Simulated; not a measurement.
## LaNiO$_{3}$, a known structure type with other elements, at an estimated volume

```
Ni O La
1.0
     3.96903    0.00000    0.00000
     0.00000    3.96903    0.00000
     0.00000    0.00000    3.96903
Ni O La
1 3 1
Direct
  0.00000 0.00000 0.00000
  0.50000 0.00000 0.00000
  0.00000 0.50000 0.00000
  0.00000 0.00000 0.50000
  0.50000 0.50000 0.50000
```

Single point with LDA, collinear spin. Cutoff 420 eV, PAW datasets, 6×6×6 Γ-centred k mesh, fermi-dirac filling (width 0.1 eV).

The state carries no moments; the state need not be the lowest.

Question: What do density and ELF say about some of the short contacts?

Answer: Ni–O at 1.98 Å: least valence density 0.58 e/Å³ and ELF 0.21 there. La–O at 2.81 Å: least valence density 0.18 e/Å³ and ELF 0.10 there. Both are smooth PAW fields, read partly inside the augmentation spheres.

Question: What does the stress say?

Answer: The pressure is -26.7 GPa (compression positive), so with the atoms held at these fractions the cell would first shrink.

Question: Metal or insulator?

Answer: It is a metal, with about 1.7 states/eV a cell as the mean within 0.25 eV of the Fermi level, mostly Ni d (59 %) and O p (36 %).

Question: What is the formation energy?

Answer: -2.32 eV an atom against the elements' usual phases (free molecules for gases, crystals otherwise, with no correction for O₂ or N₂), so it is bound against them; other compounds may still compete. Relaxing would lower it.

Question: Give the Bader charges.

Answer: Bader charges in e: La +2.10, Ni +1.22, O -1.11. In the mean La gives up most and O takes most.

Origin: a known structure type with other elements, at an estimated volume, so it need not be a known compound. Caveats: an odd electron count with no moments left, so an order that this cell can't hold may lie lower; atoms or cell far from equilibrium; f levels without a U or exact exchange are poorly placed.

The run behind this (5 atoms in its input) took 49 s (wall time) on one thread (processor not recorded). The program was a development build.
